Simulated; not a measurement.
Level of theory: DFT PBE, scalar-relativistic, plane waves, PAW. Settings: cutoff 420 eV, Γ-centred meshes spaced at most about 0.3 Å⁻¹, and about 0.25 Å⁻¹ or finer for metals (2π included), Gaussian smearing. No spin polarisation.

These are static total energies at zero pressure.

Task: Order these relaxed structures of BeCd₂Se₃ by energy, lowest first, with the energy over the lowest of them.
A.

```
CELL_PARAMETERS angstrom
5.26545 0.00000 0.00000
0.00000 5.26545 0.00000
0.00000 0.00000 5.17141
ATOMIC_POSITIONS crystal
Be 0.00000 0.00000 0.50000
Cd 0.00000 0.50000 0.24416
Cd 0.50000 0.00000 0.75584
Se 0.50000 0.50000 0.00000
Se 0.00000 0.00000 0.00000
Se 0.50000 0.50000 0.50000
```

B.

```
CELL_PARAMETERS angstrom
3.70491 0.00000 0.00000
0.00000 3.70491 0.00000
0.00000 0.00000 11.92980
ATOMIC_POSITIONS crystal
Be 0.00000 0.00000 0.00000
Cd 0.50000 0.00000 0.41030
Cd 0.00000 0.50000 0.58970
Se 0.50000 0.00000 0.65048
Se 0.00000 0.50000 0.34952
Se 0.50000 0.50000 0.00000
```

C.

```
CELL_PARAMETERS angstrom
4.01465 0.00000 0.00000
-2.00733 3.47679 0.00000
0.00000 0.00000 9.13393
ATOMIC_POSITIONS crystal
Be 0.00000 0.00000 0.00000
Cd 0.33333 0.66667 0.12947
Cd 0.66667 0.33333 0.87053
Se 0.00000 0.00000 0.50000
Se 0.66667 0.33333 0.31361
Se 0.33333 0.66667 0.68639
```

Result: B (0 meV/atom), A (266 meV/atom), C (368 meV/atom). Forms: B P-4m2; A P-4m2; C P-3m1. Counting Se atoms around Be and Cd (those within 1.25 times the shortest such distance or 1.15 times the sum of covalent radii; a plus sign parts nearer from farther groups; the shortest distance is added where it exceeds 1.18 times the sum of covalent radii): B has Be 4 from 2.6 Å, Cd 5; A has Be 2 from 2.6 Å, Cd 6; C has Be 6+2 from 3.7 Å, Cd 3. A holds Se–Se chains (shortest 2.59 Å) (bonds between like non-metal atoms; other contacts aren't counted). All come from invented guesses. The lowest form computed isn't among them: it has space group P4mm (No. 99), 22.4 Å³/atom and lies 44 meV/atom below the best shown.

No dispersion correction is applied, so the spacing and binding between layers, chains or molecules are poorly described (P-4m2 at 27.3 Å³/atom), and this can change margins and order among such cells. Cells relaxed within their symmetry can be saddle points. Some structure types and database cells were kept out of the candidates from the start, so a known form may be missing.
